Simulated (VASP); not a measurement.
# SnTe (Fm-3m) in VASP: a series of runs

Runs on SnTe. Level: LDA. Tasks: single point.

Everything below comes from runs of VASP 6.6.1. Logs are shortened: lines on timing, memory, paths and dates and some standing lists are left out, and cuts for length are marked.

**The experiment to reproduce.**

A printed reference work, textbook reports, for a bulk crystal of SnTe at 300 K: band gap 0.18 eV (direct).

How close the calculation comes is told below.

## (1) The cell of the first run

The structure is cubic, space group Fm-3m (No. 225). Conventional cell: a = 6.173 Å, b = 6.173 Å, c = 6.173 Å, α = 90.00°, β = 90.00°, γ = 90.00°. Sn (site symmetry m-3m) has 6 Te at 3.09 Å within 4.1 Å. Within 4.1 Å of Te (site symmetry m-3m) lie 6 Sn at 3.09 Å.

## (2) Single point, LDA

Contents of INCAR:

```
SYSTEM = SnTe
PREC     = Accurate       ! precision mode
ENCUT    = 500            ! plane-wave cutoff, eV
EDIFF    = 1E-6           ! SCF threshold, eV
ISMEAR   = 0              ! smearing method
SIGMA    = 0.01           ! smearing width, eV
LREAL    = .FALSE.        ! projectors in reciprocal space
LASPH    = .TRUE.         ! aspherical terms in the spheres
NELM     = 120            ! most SCF steps
ALGO     = Normal         ! electronic algorithm
ISIF     = 2              ! what is computed and relaxed
LWAVE    = .FALSE.        ! write WAVECAR
LCHARG   = .FALSE.        ! write CHGCAR
NBANDS   = 17             ! bands
GGA_COMPAT= .FALSE.
```

Contents of KPOINTS:

```
Automatic mesh
0
G
  6 6 6
  0 0 0
```

Contents of POSCAR:

```
SnTe
1.0
    0.0000000000      3.0865288906      3.0865288906
    3.0865288906      0.0000000000      3.0865288906
    3.0865288906      3.0865288906      0.0000000000
Sn Te
1 1
Direct
    0.0000000000      0.0000000000      0.0000000000
    0.5000000000      0.5000000000      0.5000000000
```

Potentials or basis: VASP PAW LDA potentials, release 64 (Sn_d, Te).

Command:

```sh
cat potpaw_LDA.64/Sn_d/POTCAR potpaw_LDA.64/Te/POTCAR > POTCAR
mpirun -np 1 vasp_std > vasp.out
```

OUTCAR:

```text
SYSTEM = SnTe
   PREC = Accurate
   ENCUT = 500
   EDIFF = 1E-6
   ISMEAR = 0
   LREAL = .FALSE.
   LASPH = .TRUE.
   NELM = 120
   ISIF = 2

 ion  position               nearest neighbor table
   1  0.000  0.000  0.000-   2 3.09   2 3.09   2 3.09   2 3.09   2 3.09   2 3.09
   2  0.500  0.500  0.500-   1 3.09   1 3.09   1 3.09   1 3.09   1 3.09   1 3.09

  LATTYP: Found a face centered cubic cell.
 ALAT       =     6.1730577812

  Lattice vectors:

 A1 = (   0.0000000000,   3.0865288906,   3.0865288906)
 A2 = (   3.0865288906,   0.0000000000,   3.0865288906)
 A3 = (   3.0865288906,   3.0865288906,   0.0000000000)

Analysis of symmetry for initial positions (statically):
=====================================================================
 Subroutine PRICEL returns:
 Original cell was already a primitive cell.

 Routine SETGRP: Setting up the symmetry group for a
 face centered cubic supercell.

 Subroutine GETGRP returns: Found 48 space group operations
 (whereof 48 operations were pure point group operations)
 out of a pool of 48 trial point group operations.

The static configuration has the point symmetry O_h .

Analysis of symmetry for dynamics (positions and initial velocities):
=====================================================================
 Subroutine PRICEL returns:
 Original cell was already a primitive cell.

 Routine SETGRP: Setting up the symmetry group for a
 face centered cubic supercell.

 Subroutine GETGRP returns: Found 48 space group operations
 (whereof 48 operations were pure point group operations)
 out of a pool of 48 trial point group operations.

The dynamic configuration has the point symmetry O_h .

 Subroutine INISYM returns: Found 48 space group operations
 (whereof 48 operations are pure point group operations),
 and found     1 'primitive' translations

----------------------------------------------------------------------------------------

                                     Primitive cell

  volume of cell :      58.8086

  direct lattice vectors                    reciprocal lattice vectors
     0.000000000  3.086528891  3.086528891    -0.161994272  0.161994272  0.161994272
     3.086528891  0.000000000  3.086528891     0.161994272 -0.161994272  0.161994272
     3.086528891  3.086528891  0.000000000     0.161994272  0.161994272 -0.161994272

  length of vectors
     4.365011018  4.365011018  4.365011018     0.280582309  0.280582309  0.280582309

  position of ions in fractional coordinates (direct lattice)
     0.000000000  0.000000000  0.000000000
     0.500000000  0.500000000  0.500000000

  ion indices of the primitive-cell ions
   primitive index   ion index
                 1           1
                 2           2

----------------------------------------------------------------------------------------

 KPOINTS: Automatic mesh

Automatic generation of k-mesh.
 Grid dimensions read from file:
 generate k-points for:    6    6    6

 Generating k-lattice:

  Cartesian coordinates                     Fractional coordinates (reciprocal lattice)
    -0.026999045  0.026999045  0.026999045     0.166666667  0.000000000  0.000000000
     0.026999045 -0.026999045  0.026999045     0.000000000  0.166666667  0.000000000
     0.026999045  0.026999045 -0.026999045     0.000000000  0.000000000  0.166666667

  Length of vectors
     0.046763718  0.046763718  0.046763718

  Shift w.r.t. Gamma in fractional coordinates (k-lattice)
     0.000000000  0.000000000  0.000000000

 Subroutine IBZKPT returns following result:
 ===========================================

 Found     16 irreducible k-points:

 Following reciprocal coordinates:
            Coordinates               Weight
  0.000000  0.000000  0.000000      1.000000
  0.166667  0.000000  0.000000      8.000000
  0.333333  0.000000  0.000000      8.000000
  0.500000  0.000000  0.000000      4.000000
  0.166667  0.166667  0.000000      6.000000
  0.333333  0.166667  0.000000     24.000000
[... 8 lines left out ...]
 -0.333333  0.333333  0.166667     24.000000
 -0.333333  0.500000  0.166667     12.000000
   k-points           NKPTS =     16   k-points in BZ     NKDIM =     16   number of bands    NBANDS=     17
   number of dos      NEDOS =    301   number of ions     NIONS =      2
   total plane-waves  NPLWV =  32768
   dimension x,y,z NGX =    32 NGY =   32 NGZ =   32
   dimension x,y,z NGXF=    64 NGYF=   64 NGZF=   64
   ions per type =               1   1
   NGX,Y,Z   is equivalent  to a cutoff of  12.19, 12.19, 12.19 a.u.
   NGXF,Y,Z  is equivalent  to a cutoff of  24.38, 24.38, 24.38 a.u.
 SYSTEM =  SnTe
   PREC   = accura    normal or accurate (medium, high low for compatibility)
   ISTART =      0    job   : 0-new  1-cont  2-samecut
   ICHARG =      2    charge: 1-file 2-atom 10-const
   ISPIN  =      1    spin polarized calculation?
   LNONCOLLINEAR =      F non collinear calculations
   LSORBIT =      F    spin-orbit coupling
   LASPH  =      T    aspherical Exc in radial PAW
   ENCUT  =  500.0 eV  36.75 Ry    6.06 a.u.   7.96  7.96  7.96*2*pi/ulx,y,z
   NELM   =    120;   NELMIN=  2; NELMDL= -5     # of ELM steps
   EDIFF  = 0.1E-05   stopping-criterion for ELM
   LREAL  =      F    real-space projection
   EDIFFG = 0.1E-04   stopping-criterion for IOM
   NSW    =      0    number of steps for IOM
   IBRION =     -1    ionic relax: 0-MD 1-quasi-New 2-CG
   NFREE  =      0    steps in history (QN), initial steepest desc. (CG)
   ISIF   =      2    stress and relaxation
   ISYM   =      2    0-nonsym 1-usesym 2-fastsym
   POTIM  = 0.5000    time-step for ionic-motion
   TEBEG  =    0.0;   TEEND  =   0.0 temperature during run
   PSTRESS=    0.0 pullay stress
   NELECT =      20.0000    total number of electrons
   NUPDOWN=      -1.0000    fix difference up-down
   EMIN   =  10.00;   EMAX   =-10.00  energy-range for DOS
   EFERMI =   0.00;   METHOD = LEGACY
   ISMEAR =     0;   SIGMA  =   0.01  broadening in eV -4-tet -1-fermi 0-gaus
   EFERMI_NEDOS =   21; number of points for ismear=-14 and -15
   IALGO  =     38    algorithm
   IMIX   =      4    mixing-type and parameters
     AMIX     =   0.40;   BMIX     =  1.00
     AMIX_MAG =   1.60;   BMIX_MAG =  1.00
  volume/ion in A,a.u.               =      29.40       198.43
  Fermi-wavevector in a.u.,A,eV,Ry     =   1.142715  2.159418 17.766446  1.305797
  Thomas-Fermi vector in A             =   2.279412
   LORBIT       =      0    0 simple, 1 ext, 2 COOP (PROOUT), +10 PAW based schemes
   GGA     = CA    functional components
   LHFCALC =     F    Hartree Fock is set to
   AEXX    =    0.0000 exact exchange contribution
   IVDW    =     0    specifies the selected vdW correction
   LEPSILON=     F    determine dielectric tensor
   LRPA    =     F    only Hartree local field effects (RPA)
 non-spin polarized calculation
 Gauss-broadening in eV      SIGMA  =   0.01
  energy-cutoff  :      500.00
  volume of cell :       58.81
 maximum number of plane-waves:      1524
   NGX = 15   NGY = 15   NGZ = 15

 number of electron      19.9999996 magnetization

 Free energy of the ion-electron system (eV)
  ---------------------------------------------------
  ext. energy  EPLUGINS =         0.00000000
  ---------------------------------------------------
  free energy    TOTEN  =        -8.82403988 eV

  energy without entropy =       -8.82403988  energy(sigma->0) =       -8.82403988

 E-fermi :   7.5385     XC(G=0): -10.0148

 val. band max:        7.4500425375   @ k =   0.5000   0.0000   0.0000
 cond. band min:       7.7523828816   @ k =   0.5000   0.0000   0.0000
 fundamental gap:      0.3023403440
 Fermi energy:         7.5385494986

 k-point     1 :       0.0000    0.0000    0.0000
  band No.  band energies     occupation
      1     -14.3090      2.00000
      2     -14.3090      2.00000
      3     -14.2954      2.00000
      4     -14.2954      2.00000
      5     -14.2954      2.00000
      6      -5.7539      2.00000
[... 9 lines left out ...]
     16      12.2071      0.00000
     17      14.1366      0.00000

 k-point     2 :       0.1667    0.0000    0.0000
  band No.  band energies     occupation
      1     -14.3105      2.00000
      2     -14.3105      2.00000
      3     -14.2950      2.00000
      4     -14.2934      2.00000
      5     -14.2934      2.00000
      6      -5.4997      2.00000
[... 9 lines left out ...]
     16      12.7915      0.00000
     17      16.0300      0.00000

 k-point     3 :       0.3333    0.0000    0.0000
  band No.  band energies     occupation
      1     -14.3142      2.00000
      2     -14.3142      2.00000
      3     -14.2941      2.00000
      4     -14.2889      2.00000
      5     -14.2889      2.00000
      6      -4.8268      2.00000
[... 9 lines left out ...]
     16      14.3727      0.00000
     17      18.5512      0.00000

 k-point     4 :       0.5000    0.0000    0.0000
  band No.  band energies     occupation
      1     -14.3162      2.00000
      2     -14.3162      2.00000
      3     -14.2936      2.00000
      4     -14.2864      2.00000
      5     -14.2864      2.00000
      6      -4.3055      2.00000
[... 9 lines left out ...]
     16      16.4390      0.00000
     17      16.4730      0.00000

 k-point     5 :       0.1667    0.1667    0.0000
  band No.  band energies     occupation
      1     -14.3145      2.00000
      2     -14.3074      2.00000
      3     -14.2968      2.00000
      4     -14.2920      2.00000
      5     -14.2920      2.00000
      6      -5.4158      2.00000
[... 9 lines left out ...]
     16      13.7172      0.00000
     17      14.8087      0.00000

 k-point     6 :       0.3333    0.1667    0.0000
  band No.  band energies     occupation
      1     -14.3192      2.00000
      2     -14.3086      2.00000
      3     -14.2963      2.00000
      4     -14.2889      2.00000
      5     -14.2877      2.00000
      6      -4.8811      2.00000
[... 9 lines left out ...]
     16      15.2606      0.00000
     17      16.7829      0.00000

 k-point     7 :       0.5000    0.1667    0.0000
  band No.  band energies     occupation
      1     -14.3203      2.00000
      2     -14.3126      2.00000
      3     -14.2933      2.00000
      4     -14.2876      2.00000
      5     -14.2853      2.00000
      6      -4.2372      2.00000
[... 9 lines left out ...]
     16      16.5282      0.00000
     17      17.1305      0.00000

 k-point     8 :      -0.3333    0.1667    0.0000
  band No.  band energies     occupation
      1     -14.3166      2.00000
      2     -14.3149      2.00000
      3     -14.2923      2.00000
      4     -14.2880      2.00000
      5     -14.2876      2.00000
      6      -4.4138      2.00000
[... 9 lines left out ...]
     16      15.7592      0.00000
     17      17.5757      0.00000

 k-point     9 :      -0.1667    0.1667    0.0000
  band No.  band energies     occupation
      1     -14.3139      2.00000
      2     -14.3116      2.00000
      3     -14.2943      2.00000
      4     -14.2917      2.00000
      5     -14.2898      2.00000
      6      -5.1015      2.00000
[... 9 lines left out ...]
     16      15.0492      0.00000
     17      15.5260      0.00000

 k-point    10 :       0.3333    0.3333    0.0000
  band No.  band energies     occupation
      1     -14.3272      2.00000
      2     -14.3042      2.00000
      3     -14.2994      2.00000
      4     -14.2847      2.00000
      5     -14.2847      2.00000
      6      -4.5472      2.00000
[... 9 lines left out ...]
     16      16.7430      0.00000
     17      16.8843      0.00000

 k-point    11 :       0.5000    0.3333    0.0000
  band No.  band energies     occupation
      1     -14.3295      2.00000
      2     -14.3058      2.00000
      3     -14.2981      2.00000
      4     -14.2836      2.00000
      5     -14.2826      2.00000
      6      -4.0587      2.00000
[... 9 lines left out ...]
     16      17.1336      0.00000
     17      17.8421      0.00000

 k-point    12 :      -0.3333    0.3333    0.0000
  band No.  band energies     occupation
      1     -14.3240      2.00000
      2     -14.3108      2.00000
      3     -14.2928      2.00000
      4     -14.2871      2.00000
      5     -14.2844      2.00000
      6      -3.9699      2.00000
[... 9 lines left out ...]
     16      15.1704      0.00000
     17      17.7019      0.00000

 k-point    13 :       0.5000    0.5000    0.0000
  band No.  band energies     occupation
      1     -14.3343      2.00000
      2     -14.3027      2.00000
      3     -14.3008      2.00000
      4     -14.2809      2.00000
      5     -14.2809      2.00000
      6      -3.9438      2.00000
[... 9 lines left out ...]
     16      18.2504      0.00000
     17      18.7817      0.00000

 k-point    14 :       0.5000    0.3333    0.1667
  band No.  band energies     occupation
      1     -14.3231      2.00000
      2     -14.3094      2.00000
      3     -14.2952      2.00000
      4     -14.2870      2.00000
      5     -14.2849      2.00000
      6      -4.3352      2.00000
[... 9 lines left out ...]
     16      15.9479      0.00000
     17      16.7420      0.00000

 k-point    15 :      -0.3333    0.3333    0.1667
  band No.  band energies     occupation
      1     -14.3238      2.00000
      2     -14.3110      2.00000
      3     -14.2913      2.00000
      4     -14.2900      2.00000
      5     -14.2829      2.00000
      6      -3.9692      2.00000
[... 9 lines left out ...]
     16      17.4963      0.00000
     17      17.6274      0.00000

 k-point    16 :      -0.3333    0.5000    0.1667
  band No.  band energies     occupation
      1     -14.3289      2.00000
      2     -14.3073      2.00000
      3     -14.2960      2.00000
      4     -14.2861      2.00000
      5     -14.2809      2.00000
      6      -3.8667      2.00000
[... 9 lines left out ...]
     16      17.9090      0.00000
     17      18.8777      0.00000

------------------------ aborting loop because EDIFF is reached ----------------------------------------

  FORCE on cell =-STRESS in cart. coord.  units (eV):
  Direction    XX          YY          ZZ          XY          YZ          ZX
  --------------------------------------------------------------------------------------
  -------------------------------------------------------------------------------------
  Total        0.6175440      0.6175440      0.6175440      0.0000000      0.0000000      0.0000000
  in kB       16.8243169     16.8243169     16.8243169      0.0000000      0.0000000      0.0000000
  external PRESSURE =      16.8243169 kB  Pullay stress =       0.0000000 kB

 VOLUME and BASIS-vectors are now :
 -----------------------------------------------------------------------------
  energy-cutoff  :      500.00
  volume of cell :       58.81
      direct lattice vectors                 reciprocal lattice vectors
     0.000000000  3.086528891  3.086528891    -0.161994272  0.161994272  0.161994272
     3.086528891  0.000000000  3.086528891     0.161994272 -0.161994272  0.161994272
     3.086528891  3.086528891  0.000000000     0.161994272  0.161994272 -0.161994272

 POSITION                                       TOTAL-FORCE (eV/Angst)
 -----------------------------------------------------------------------------------
      0.00000      0.00000      0.00000        -0.000000      0.000000     -0.000000
      3.08653      3.08653      3.08653         0.000000     -0.000000      0.000000
 -----------------------------------------------------------------------------------
    total drift:                                0.000000     -0.000000     -0.000000

  FREE ENERGIE OF THE ION-ELECTRON SYSTEM (eV)
  ---------------------------------------------------
  free  energy   TOTEN  =        -8.8240398792 eV

  energy  without entropy=       -8.8240398792  energy(sigma->0) =       -8.82403988
```

Run time: 9 s. Hardware: 1 thread of AMD EPYC 7R13 (Zen 3), shared host; peak memory 0.13 GiB.

What came out:

* Free energy: -8.8240 eV
* Pressure: 1.7 GPa
* Band gap on the k mesh: 0.30 eV

Caveat: semilocal functionals underestimate gaps, and a narrow one can read as zero; spin-orbit coupling is left out, which moves the levels of the heavy elements. A k mesh can miss the band edges.

## (3) Single point, LDA

This run uses another cell than the first one, of 30.34 Å³/atom.

Contents of INCAR:

```
PREC = Accurate
ENCUT = 500
EDIFF = 1E-6
ISMEAR = 0
SIGMA = 0.01
LREAL = F
LASPH = T
NELM = 120
ALGO = Normal
ISIF = 2
LWAVE = F
LCHARG = F
NBANDS = 17
GGA_COMPAT = F
```

Contents of KPOINTS:

```
Automatic mesh
0
Gamma
  6 6 6
```

Contents of POSCAR:

```
SnTe
1.0
    0.0000000000      3.1190210562      3.1190210562
    3.1190210562      0.0000000000      3.1190210562
    3.1190210562      3.1190210562      0.0000000000
Sn Te
1 1
Direct
    0.0000000000      0.0000000000      0.0000000000
    0.5000000000      0.5000000000      0.5000000000
```

Potentials or basis: VASP PAW LDA potentials, release 64 (Sn_d, Te).

Command:

```sh
cat potpaw_LDA.64/Sn_d/POTCAR potpaw_LDA.64/Te/POTCAR > POTCAR
mpirun -np 1 vasp_std > vasp.out
```

Wall time 9.7 s (1 thread of AMD EPYC 7R13 (Zen 3), shared host); peak memory 0.13 GiB.

It converged, with:

| Item | Value |
| --- | --- |
| Free energy | -8.8342 eV |
| Pressure | 0.0 GPa |
| Band gap on the k mesh | 0.21 eV |

Levels at points of the mesh, in eV from the valence-band top:
| k point | band 7 | band 8 | band 9 | band 10 | band 11 | band 12 | band 13 | band 14 |
| --- | --- | --- | --- | --- | --- | --- | --- | --- |
| (0.00, 0.00, 0.00) | -4.60 | -2.14 | -2.14 | -2.14 | 3.42 | 3.42 | 3.42 | 4.79 |
| (0.50, 0.00, 0.00) | -8.48 | -1.77 | -1.77 | 0.00 | 0.21 | 0.36 | 0.36 | 7.87 |
| (0.50, 0.50, 0.00) | -6.51 | -5.72 | -3.81 | -3.81 | 2.13 | 5.07 | 5.07 | 6.60 |

Caveat: semilocal functionals underestimate gaps, and a narrow one can read as zero; spin-orbit coupling is left out, which moves the levels of the heavy elements.

## (4) Comparison with measurements

Step 3. A measured gap of SnTe is 0.18 eV (direct; 300 K; a printed reference work, textbook); the calculated 0.21 eV misses it by +0.03 eV. Spin-orbit coupling on Sn, Te is left out. The value is that of LDA on a finite k mesh, which can miss the band edges, without temperature or zero-point motion.
